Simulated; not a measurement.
Level of theory: DFT PBE, scalar-relativistic, plane waves, PAW. All cells share a 420 eV cutoff and Γ-centred k meshes spaced at most about 0.3 Å⁻¹ (about 0.25 or finer for metals, 2π included). No spin polarisation.

Temperature and zero-point effects are left out.

Two relaxed structures of Ta2W3:

A. Space group Fmmm (No. 69), orthorhombic, a = 3.219 Å, b = 4.602 Å, c = 22.722 Å. Ta is surrounded by 4 W at 2.80–2.81 Å, 4 Ta at 2.81 Å, 2 Ta at 3.22 Å and 4 W at 3.24–3.25 Å; around W on a site of symmetry mm2 lie 6 W at 2.72–2.81 Å, 2 Ta at 2.81 Å, 4 W at 3.18–3.22 Å and 2 Ta at 3.25 Å; W on a site of symmetry mmm is surrounded by 4 Ta at 2.80 Å, 4 W at 2.81 Å, 2 W at 3.22 Å and 4 Ta at 3.24 Å.

B. Space group I4/mmm (No. 139), tetragonal, a = 3.225 Å, c = 16.196 Å. Ta is surrounded by 8 W at 2.79–2.83 Å, 1 W at 3.20 Å and 5 Ta at 3.22–3.23 Å; W on a site of symmetry 4/mmm has 8 Ta at 2.79 Å and 6 W at 3.22–3.29 Å; W on a site of symmetry 4mm has 4 W at 2.74 Å, 4 Ta at 2.83 Å, 1 Ta at 3.20 Å and 5 W at 3.22–3.29 Å.

Task: Which form is favoured at zero pressure, and by what margin per atom?

Result: B is lower, by 47 meV/atom. A has Ta and W ordered on bcc sites, space group Fmmm (No. 69), 16.8 Å³/atom and no gap on its mesh; B has Ta and W ordered on bcc sites, space group I4/mmm (No. 139), 16.8 Å³/atom and no gap. Both come from invented guesses. Shaken at random and relaxed again, A came back. Shaken at random and relaxed again, B came back.

These runs have no spin–orbit coupling, which can matter for Ta and W.
